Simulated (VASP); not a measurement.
# ZrB2 (P1) in VASP: single point with r2SCAN

Aim: the single point of ZrB2 with r2SCAN.

Program: VASP 6.6.1. These are calculated values, not measurements. Logs are shortened: lines on timing, memory, paths and dates and some standing lists are left out, and cuts for length are marked.

### 1 The crystal as given

The typed cell holds 3 atoms: a = 2.965 Å, b = 2.867 Å, c = 3.733 Å, α = 89.31°, β = 91.12°, γ = 120.97°.

The cell was built by a generator and needn't be a form met in nature.

### 2 Single point, r2SCAN

Input file POSCAR:

```
ZrB2
1.0
    2.9651890000      0.0045620000     -0.0286930000
   -1.4786440000      2.4556760000      0.0173620000
   -0.0365680000      0.0044370000      3.7330940000
B Zr
2 1
Direct
    0.3409820000      0.6662860000      0.4959750000
    0.6940630000      0.3455810000      0.5070430000
    0.9895970000      0.0089230000      0.9982030000
```

Input file INCAR.step1:

```
PREC     = Accurate       # precision mode
ENCUT    = 520            # plane-wave cutoff, eV
ISMEAR   = 1              # smearing method
SIGMA    = 0.1574         # smearing width, eV
LREAL    = False          # projectors in reciprocal space
LASPH    = True           # aspherical terms in the spheres
NELM     = 100            # most SCF steps
NBANDS   = 16             # bands
GGA      = PE             # functional
ALGO     = Normal         # electronic algorithm
EDIFF    = 1E-4           # SCF threshold, eV
LWAVE    = True           # write WAVECAR
LCHARG   = False          # write CHGCAR
```

Input file INCAR.step2:

```
PREC     = Accurate       # precision mode
ENCUT    = 520            # plane-wave cutoff, eV
EDIFF    = 1E-6           # SCF threshold, eV
ISMEAR   = 1              # smearing method
SIGMA    = 0.1574         # smearing width, eV
LREAL    = False          # projectors in reciprocal space
LASPH    = True           # aspherical terms in the spheres
NELM     = 100            # most SCF steps
ALGO     = Normal         # electronic algorithm
ISIF     = 2              # what is computed and relaxed
LWAVE    = False          # write WAVECAR
LCHARG   = False          # write CHGCAR
METAGGA  = R2SCAN         # meta-GGA
LMIXTAU  = True         
NBANDS   = 16             # bands
ISTART   = 1
```

Input file KPOINTS:

```
Automatic mesh
0
Gamma
  7 7 5
  0.5 0.5 0.5
```

Potentials or basis: VASP PAW PBE potentials, release 64 (B, Zr_sv).

Run with:

```sh
> cat potpaw_PBE.64/B/POTCAR potpaw_PBE.64/Zr_sv/POTCAR > POTCAR
> cp INCAR.step1 INCAR
> mpirun -np 1 vasp_std > vasp.out
> cp INCAR.step2 INCAR
> mpirun -np 1 vasp_std > vasp.out
```

OUTCAR:

```text
PREC = Accurate
   ENCUT = 520
   EDIFF = 1E-6
   ISMEAR = 1
   LREAL = False
   LASPH = True
   NELM = 100
   ISIF = 2
   METAGGA = R2SCAN
   ISTART = 1

 ion  position               nearest neighbor table
   1  0.341  0.666  0.496-   2 1.65   2 1.67   2 1.71   3 2.47   3 2.47   3 2.48   3 2.50   3 2.54
                             3 2.60
   2  0.694  0.346  0.507-   1 1.65   1 1.67   1 1.71   3 2.41   3 2.46   3 2.50   3 2.51   3 2.59
                             3 2.59
   3  0.990  0.009  0.998-   2 2.41   2 2.46   1 2.47   1 2.47   1 2.48   2 2.50   1 2.50   2 2.51
                             1 2.54   2 2.59   2 2.59   1 2.60

  LATTYP: Found a triclinic cell.
 ALAT       =     2.9653313315
 B/A-ratio  =     0.9666835298
 C/A-ratio  =     1.2589742320
 COS(alpha) =     0.0121272702
 COS(beta)  =     0.0194685346
 COS(gamma) =     0.5145452938

  Lattice vectors:

 A1 = (   2.9651890000,   0.0045620000,  -0.0286930000)
 A2 = (   1.4786440000,  -2.4556760000,  -0.0173620000)
 A3 = (   0.0365680000,  -0.0044370000,  -3.7330940000)

Analysis of symmetry for initial positions (statically):
=====================================================================
 Subroutine PRICEL returns:
 Original cell was already a primitive cell.

 Routine SETGRP: Setting up the symmetry group for a
 triclinic supercell.

 Subroutine GETGRP returns: Found  1 space group operations
 (whereof  1 operations were pure point group operations)
 out of a pool of  2 trial point group operations.

The static configuration has the point symmetry C_1 .

Analysis of symmetry for dynamics (positions and initial velocities):
=====================================================================
 Subroutine PRICEL returns:
 Original cell was already a primitive cell.

 Routine SETGRP: Setting up the symmetry group for a
 triclinic supercell.

 Subroutine GETGRP returns: Found  1 space group operations
 (whereof  1 operations were pure point group operations)
 out of a pool of  2 trial point group operations.

The dynamic configuration has the point symmetry C_1 .

 Subroutine INISYM returns: Found  1 space group operations
 (whereof  1 operations are pure point group operations),
 and found     1 'primitive' translations

----------------------------------------------------------------------------------------

                                     Primitive cell

  volume of cell :      27.2052

  direct lattice vectors                    reciprocal lattice vectors
     2.965189000  0.004562000 -0.028693000     0.336964110  0.202875639  0.003059646
    -1.478644000  2.455676000  0.017362000    -0.000630676  0.406843557 -0.000489735
    -0.036568000  0.004437000  3.733094000     0.002592879 -0.000332836  0.267900110

  length of vectors
     2.965331332  2.866536959  3.733275736     0.393335350  0.406844340  0.267912864

  position of ions in fractional coordinates (direct lattice)
     0.340982000  0.666286000  0.495975000
     0.694063000  0.345581000  0.507043000
     0.989597000  0.008923000  0.998203000

  ion indices of the primitive-cell ions
   primitive index   ion index
                 1           1
                 2           2
                 3           3

----------------------------------------------------------------------------------------

 KPOINTS: Automatic mesh

Automatic generation of k-mesh.
 Grid dimensions read from file:
 generate k-points for:    7    7    5

 Generating k-lattice:

  Cartesian coordinates                     Fractional coordinates (reciprocal lattice)
     0.048137730  0.028982234  0.000437092     0.142857143 -0.000000000 -0.000000000
    -0.000090097  0.058120508 -0.000069962     0.000000000  0.142857143  0.000000000
     0.000518576 -0.000066567  0.053580022     0.000000000  0.000000000  0.200000000

  Length of vectors
     0.056190764  0.058120620  0.053582573

  Shift w.r.t. Gamma in fractional coordinates (k-lattice)
     0.500000000  0.500000000  0.500000000

 Subroutine IBZKPT returns following result:
 ===========================================

 Found    123 irreducible k-points:

 Following reciprocal coordinates:
            Coordinates               Weight
  0.071429  0.071429  0.100000      2.000000
  0.214286  0.071429  0.100000      2.000000
  0.357143  0.071429  0.100000      2.000000
  0.500000  0.071429  0.100000      2.000000
 -0.357143  0.071429  0.100000      2.000000
 -0.214286  0.071429  0.100000      2.000000
[... 16 lines left out ...]
  0.214286  0.500000  0.100000      2.000000
  0.357143  0.500000  0.100000      2.000000
 [... further k-points ...]
   k-points           NKPTS =    123   k-points in BZ     NKDIM =    123   number of bands    NBANDS=     16
   number of dos      NEDOS =    301   number of ions     NIONS =      3
   total plane-waves  NPLWV =  16128
   dimension x,y,z NGX =    24 NGY =   24 NGZ =   28
   dimension x,y,z NGXF=    48 NGYF=   48 NGZF=   56
   ions per type =               2   1
   NGX,Y,Z   is equivalent  to a cutoff of  13.46, 13.92, 12.47 a.u.
   NGXF,Y,Z  is equivalent  to a cutoff of  26.91, 27.84, 24.94 a.u.
 SYSTEM =  unknown system
   PREC   = accura    normal or accurate (medium, high low for compatibility)
   ISTART =      1    job   : 0-new  1-cont  2-samecut
   ICHARG =      0    charge: 1-file 2-atom 10-const
   ISPIN  =      1    spin polarized calculation?
   LNONCOLLINEAR =      F non collinear calculations
   LSORBIT =      F    spin-orbit coupling
   LASPH  =      T    aspherical Exc in radial PAW
   ENCUT  =  520.0 eV  38.22 Ry    6.18 a.u.   5.51  5.33  6.94*2*pi/ulx,y,z
   NELM   =    100;   NELMIN=  2; NELMDL=  0     # of ELM steps
   EDIFF  = 0.1E-05   stopping-criterion for ELM
   LREAL  =      F    real-space projection
[... 7 lines left out ...]
   TEBEG  =    0.0;   TEEND  =   0.0 temperature during run
   PSTRESS=    0.0 pullay stress
   NELECT =      18.0000    total number of electrons
   NUPDOWN=      -1.0000    fix difference up-down
   EMIN   =  10.00;   EMAX   =-10.00  energy-range for DOS
   EFERMI =   0.00;   METHOD = LEGACY
   ISMEAR =     1;   SIGMA  =   0.16  broadening in eV -4-tet -1-fermi 0-gaus
   EFERMI_NEDOS =   21; number of points for ismear=-14 and -15
   IALGO  =     38    algorithm
   IMIX   =      4    mixing-type and parameters
     AMIX     =   0.40;   BMIX     =  1.00
     AMIX_MAG =   1.60;   BMIX_MAG =  1.00
  volume/ion in A,a.u.               =       9.07        61.20
  Fermi-wavevector in a.u.,A,eV,Ry     =   1.426532  2.695754 27.687757  2.034993
  Thomas-Fermi vector in A             =   2.546799
   LORBIT       =      0    0 simple, 1 ext, 2 COOP (PROOUT), +10 PAW based schemes
   METAGGA = R2SCAN    functional components
   LHFCALC =     F    Hartree Fock is set to
   AEXX    =    0.0000 exact exchange contribution
   IVDW    =     0    specifies the selected vdW correction
   LEPSILON=     F    determine dielectric tensor
   LRPA    =     F    only Hartree local field effects (RPA)
 non-spin polarized calculation
 Methfessel and Paxton  Order N= 1 SIGMA  =   0.16
  energy-cutoff  :      520.00
  volume of cell :       27.21
 maximum number of plane-waves:       747
 NGX is ok and might be reduce to    24
   NGX = 11   NGY = 11   NGZ = 13

 number of electron      18.0000000 magnetization

 Free energy of the ion-electron system (eV)
  ---------------------------------------------------
  ext. energy  EPLUGINS =         0.00000000
  ---------------------------------------------------
  free energy    TOTEN  =       -39.57737147 eV

  energy without entropy =      -39.57833062  energy(sigma->0) =      -39.57769119

 E-fermi :  12.0268     XC(G=0): -13.9876

 val. band max:       11.9368849865   @ k =   0.0714   0.0714   0.5000
 cond. band min:      12.1104343493   @ k =   0.0714  -0.2143   0.3000
 fundamental gap:      0.1735493628
 Fermi energy:        12.0267878317

 k-point     1 :       0.0714    0.0714    0.1000
  band No.  band energies     occupation
      1     -38.2999      2.00000
      2     -15.9257      2.00000
      3     -15.0781      2.00000
      4     -14.8624      2.00000
      5      -1.8680      2.00000
      6       7.5322      2.00000
[... 8 lines left out ...]
     15      20.3075      0.00000
     16      21.1751      0.00000

 k-point     2 :       0.2143    0.0714    0.1000
  band No.  band energies     occupation
      1     -38.1788      2.00000
      2     -15.8660      2.00000
      3     -15.7663      2.00000
      4     -14.9998      2.00000
      5      -0.8182      2.00000
      6       6.5324      2.00000
[... 8 lines left out ...]
     15      20.4780      0.00000
     16      23.1528      0.00000

 k-point     3 :       0.3571    0.0714    0.1000
  band No.  band energies     occupation
      1     -38.0587      2.00000
      2     -16.5401      2.00000
      3     -15.6090      2.00000
      4     -15.1634      2.00000
      5       0.8199      2.00000
      6       4.0464      2.00000
[... 8 lines left out ...]
     15      21.8152      0.00000
     16      23.9944      0.00000

 k-point     4 :       0.5000    0.0714    0.1000
  band No.  band energies     occupation
      1     -38.0329      2.00000
      2     -16.6691      2.00000
      3     -15.5722      2.00000
      4     -15.2167      2.00000
      5       1.7092      2.00000
      6       2.9634      2.00000
[... 8 lines left out ...]
     15      22.4410      0.00000
     16      23.5145      0.00000
[... 324 lines left out ...]
 k-point    22 :       0.0714    0.5000    0.1000
  band No.  band energies     occupation
      1     -37.9791      2.00000
      2     -16.7543      2.00000
      3     -15.5143      2.00000
      4     -15.4033      2.00000
      5       2.0307      2.00000
      6       3.2422      2.00000
[... 8 lines left out ...]
     15      21.9621      0.00000
     16      23.7368      0.00000

 k-point    23 :       0.2143    0.5000    0.1000
  band No.  band energies     occupation
      1     -37.9968      2.00000
      2     -16.4994      2.00000
      3     -15.6175      2.00000
      4     -15.5332      2.00000
      5       1.5587      2.00000
      6       4.8425      2.00000
[... 8 lines left out ...]
     15      23.0056      0.00000
     16      24.3439      0.00000

 k-point    24 :       0.3571    0.5000    0.1000
  band No.  band energies     occupation
      1     -38.0182      2.00000
      2     -16.6118      2.00000
      3     -15.5550      2.00000
      4     -15.3732      2.00000
      5       1.6425      2.00000
      6       3.6874      2.00000
[... 8 lines left out ...]
     15      22.7216      0.00000
     16      23.8099      0.00000

 [... further k-points ...]
[... 5 lines left out ...]
  --------------------------------------------------------------------------------------
  -------------------------------------------------------------------------------------
  Total        8.2060216     13.2090872      0.6860963      0.1402150     -0.1268108      1.0024572
  in kB      483.2707875    777.9124001     40.4057309      8.2575721     -7.4681677     59.0369226
  external PRESSURE =     433.8629728 kB  Pullay stress =       0.0000000 kB

 VOLUME and BASIS-vectors are now :
 -----------------------------------------------------------------------------
  energy-cutoff  :      520.00
  volume of cell :       27.21
      direct lattice vectors                 reciprocal lattice vectors
     2.965189000  0.004562000 -0.028693000     0.336964110  0.202875639  0.003059646
    -1.478644000  2.455676000  0.017362000    -0.000630676  0.406843557 -0.000489735
    -0.036568000  0.004437000  3.733094000     0.002592879 -0.000332836  0.267900110

 POSITION                                       TOTAL-FORCE (eV/Angst)
 -----------------------------------------------------------------------------------
      0.00774      1.63994      1.85331         0.302827      0.542884      0.212838
      1.52850      0.85405      1.87892        -1.435807     -0.401320     -0.517121
      2.88465      0.03086      3.69815         1.132980     -0.141563      0.304283
 -----------------------------------------------------------------------------------
    total drift:                                0.000049      0.000127     -0.000063

  FREE ENERGIE OF THE ION-ELECTRON SYSTEM (eV)
  ---------------------------------------------------
  free  energy   TOTEN  =       -39.5773714694 eV

  energy  without entropy=      -39.5783306169  energy(sigma->0) =      -39.57769119
```

Wall time 58 s (1 thread of Intel Xeon 6975P-C (Granite Rapids), shared host); peak memory 0.19 GiB.

Results:

```yaml
Free_energy: -39.5774 eV
Pressure: 43.4 GPa
Largest_force: 1.578 eV/Å
Band_gap_on_the_k_mesh: 0.17 eV, indirect (least direct gap 0.18 eV)
```

Forces in eV/Å, atoms in the order of the input:
```
B    0.303  0.543  0.213
B   -1.436 -0.401 -0.517
Zr   1.133 -0.142  0.304
```

Stress tensor (GPa, compression positive):
```
48.33  0.83  5.90
 0.83 77.79 -0.75
 5.90 -0.75  4.04
```

Caveat: the pressure on the cell as given is tens of GPa; the PAW data sets were made with another functional, which shifts forces and pressure a little. r2SCAN opens gaps a little over a GGA but as a rule still falls short of measured ones.
